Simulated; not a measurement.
Method: DFT PBE, scalar-relativistic, plane waves, PAW, and for the lanthanide a 4f-in-core norm-conserving potential. Settings: cutoff 770 eV, Γ-centred meshes spaced at most about 0.3 Å⁻¹, and about 0.25 Å⁻¹ or finer for metals (2π included), Gaussian smearing. No spin polarisation.

These are static total energies at zero pressure.

Question: Order these relaxed structures of Er2AlAs3 by energy, lowest first, with the energy over the lowest of them.
A.

```xyz
6
Lattice="4.4850 0.0000 0.0000 -2.2425 3.8841 0.0000 0.0000 0.0000 7.4178" Properties=species:S:1:pos:R:3 pbc="T T T"
Er    0.0000    2.5894    1.9553
Er    0.0000    2.5894    5.4625
Al    2.2425    1.2947    0.0000
As    2.2425    1.2947    3.7089
As    0.0000    0.0000    0.0000
As    0.0000    0.0000    3.7089
```

B.

```xyz
6
Lattice="6.1890 0.0000 0.0000 -3.0945 5.3598 0.0000 0.0000 0.0000 4.3803" Properties=species:S:1:pos:R:3 pbc="T T T"
Er    0.0000    3.5732    2.1902
Er    3.0945    1.7866    2.1902
Al    0.0000    0.0000    2.1902
As   -1.5472    2.6799    0.0000
As    3.0945    0.0000    0.0000
As    1.5472    2.6799    0.0000
```

C.

```xyz
6
Lattice="3.9875 0.0000 0.0000 0.0000 3.9875 0.0000 0.0000 0.0000 8.0971" Properties=species:S:1:pos:R:3 pbc="T T T"
Er    0.0000    1.9938    5.5682
Er    1.9938    0.0000    2.5289
Al    0.0000    0.0000    0.0000
As    1.9938    1.9938    0.0000
As    0.0000    1.9938    2.6656
As    1.9938    0.0000    5.4315
```

Answer: C (0 meV/atom), A (293 meV/atom), B (318 meV/atom). Forms: C P-4m2; A P-6m2; B P6/mmm. Counting As atoms around Al and Er (those within 1.25 times the shortest such distance or 1.15 times the sum of covalent radii, 1.27 where that leaves under three; a plus sign parts nearer from farther groups; the shortest distance is added where it exceeds 1.18 times the sum of covalent radii): C has Er 5+2, Al 4+4; A has Er 9, Al 3; B has Er 6, Al 12 from 3.8 Å. A holds As–As nets (shortest 2.59 Å) (bonds between like non-metal atoms; other contacts aren't counted). All come from invented guesses.

The k mesh leaves some 4 meV/atom of noise in the energy of each metallic cell. Cells relaxed within their symmetry can be saddle points. Some structure types and database cells were kept out of the candidates from the start, so a known form may be missing.

The lanthanide is trivalent by construction, without f bands, f moments or other valences.
